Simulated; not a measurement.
# Cd2SeS: a single-point run

Wanted: a converged single-point run for Cd2SeS, and a check of what comes out. The structure is shown as the input types it. The cell is built on a prototype (ordering on zincblende) and needn't be the phase found in nature.

Computed with an electronic-structure code (density functional or hybrid calculation with the settings of its input, plane waves (as first typed), unless a step's input says otherwise).

4 further runs of the same task are left out: 4 that didn't finish.

### 1 The structure to begin with

Symmetry: R3m, No. 160, trigonal system. Conventional cell: a = 4.245 Å, b = 4.245 Å, c = 20.827 Å, α = 90.00°, β = 90.00°, γ = 120.00°. S (site symmetry 3m) is surrounded by 4 Cd at 2.54 to 2.57 Å. Around Se (site symmetry 3m) lie 4 Cd at 2.63 to 2.66 Å. Around Cd (site symmetry 3m) lie 3 S at 2.57 Å and 1 Se at 2.66 Å. Around Cd (site symmetry 3m) lie 1 S at 2.54 Å and 3 Se at 2.63 Å.

As a file:

```cif
data_structure
_symmetry_space_group_name_H-M 'R3m:H'
_symmetry_Int_Tables_number 160
_cell_length_a 4.2452
_cell_length_b 4.2452
_cell_length_c 20.8271
_cell_angle_alpha 90.000
_cell_angle_beta 90.000
_cell_angle_gamma 120.000
_cell_volume 325.05
loop_
_atom_site_label
_atom_site_type_symbol
_atom_site_symmetry_multiplicity
_atom_site_Wyckoff_symbol
_atom_site_fract_x
_atom_site_fract_y
_atom_site_fract_z
_atom_site_occupancy
S1 S 3 a 0.00000 0.00000 0.00068 1
Se1 Se 3 a 0.33333 0.66667 0.16580 1
Cd1 Cd 3 a 0.33333 0.66667 0.03829 1
Cd2 Cd 3 a 0.66667 0.33333 0.21189 1
```

### 2 The calculation

The input, input.yaml:

```yaml
crystal:
  lattice:
    - [2.1225876971, 1.2254765783, 6.9423767786]
    - [-2.1225876971, 1.2254765783, 6.9423767786]
    - [0.0, -2.4509531567, 6.9423767786]
  atoms:
    - { symbol: S, position: [-0.0006849229, -0.0006849229, -0.0006849229] }
    - { symbol: Se, position: [0.5008635071, 0.5008635071, 0.5008635071] }
    - { symbol: Cd, position: [0.6283811693, 0.6283811693, 0.6283811693] }
    - { symbol: Cd, position: [0.1214402467, 0.1214402467, 0.1214402467] }
kpoints:
  mp_grid: { grid: [6, 6, 6] }
hamiltonian:
  xc: r2scan
scf:
  occupations: { method: gaussian, width: 1.5 }
  n_extra_bands: 5
output:
  forces: true
  stress: true
  eigenvalues: true
```

The run is started by

```bash
$ dft run input.yaml --threads 4 --pin off --max-ram 3686MiB --backend cpu --events-out ev --progress --plain --runs-dir out
```

Q: Will this input give a usable result? If not, why, and what should change?

The run converged and reported no error. That alone doesn't make the input a sound one.

In the input, scf.occupations.method is gaussian; scf.occupations.width is 1.5. The width is far wider than usual, so occupations near the Fermi level are blurred and the entropy term grows.

Run again and compare: delete scf.occupations.width (the default then holds) and set scf.occupations.method to fixed.

Run times: of two timed runs behind this (inputs of 4 atoms), the shorter took 8.3 s of wall time and the longer 8.6 s, on 4 threads of Arm Neoverse V1. Among them: r2SCAN single point, 8.3 s. The hosts were shared with other jobs. The program was a development build.
